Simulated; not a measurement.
Level of theory: DFT PBE, scalar-relativistic, plane waves, PAW. Settings: cutoff 420 eV, Γ-centred meshes spaced at most about 0.3 Å⁻¹ (2π included), Gaussian smearing. No spin polarisation.

Temperature and zero-point effects are left out.

Compare these two cells of WS3, each relaxed at this level.

A.

Space group P6_3/mmc (No. 194). a = 10.289 Å, b = 10.289 Å, c = 2.925 Å, α = 90.00°, β = 90.00°, γ = 120.00°
| atom | site | symmetry | x | y | z |
| --- | --- | --- | --- | --- | --- |
| W | 2d | -6m2 | 0.3333 | 0.6667 | 0.7500 |
| S | 6h | mm2 | 0.2283 | 0.4566 | 0.2500 |

B.

Space group Pmmn:1 (No. 59). a = 3.035 Å, b = 7.799 Å, c = 10.483 Å, α = 90.00°, β = 90.00°, γ = 90.00°
| atom | site | symmetry | x | y | z |
| --- | --- | --- | --- | --- | --- |
| W | 2b | mm2 | 0.0000 | 0.5000 | 0.2416 |
| S | 4e | m.. | 0.0000 | 0.2141 | 0.6930 |
| S | 2b | mm2 | 0.0000 | 0.5000 | 0.0355 |

**Question.** Which would you expect to be lower, and how large is the difference?

**Answer.** A is lower, by 4 meV/atom. A has space group P6_3/mmc (No. 194), 33.5 Å³/atom and a gap of 0.48 eV on its mesh; B has space group Pmmn (No. 59), 31.0 Å³/atom and a gap of 0.92 eV. Counting S atoms around W (those within 1.25 times the shortest such distance or 1.15 times the sum of covalent radii; a plus sign parts nearer from farther groups), A has W 6 and B has W 1+4. In A, around W lie 6 S at 2.38 Å and 2 W at 2.93 Å; around S lie 2 W at 2.38 Å. In B, W is surrounded by 1 S at 2.16 Å and 4 S at 2.36 Å; S on a site of symmetry m is surrounded by 2 W at 2.36 Å; S on a site of symmetry mm2 is surrounded by 1 W at 2.16 Å. Both come from invented guesses. The lowest form computed isn't among them: it has space group P6_3 (No. 173), 31.1 Å³/atom and lies 8 meV/atom below the best shown.

Weakly bound directions are ill-defined at this level, which has no dispersion term (P6_3/mmc, Pmmn), and this can change margins and order among such cells. Spin–orbit coupling, which can matter for W, is left out. Kohn–Sham gaps at this level usually fall short of measured ones. Cells relaxed within their symmetry can be saddle points. Some types were kept out of the candidates beforehand, so the set may lack a known form.
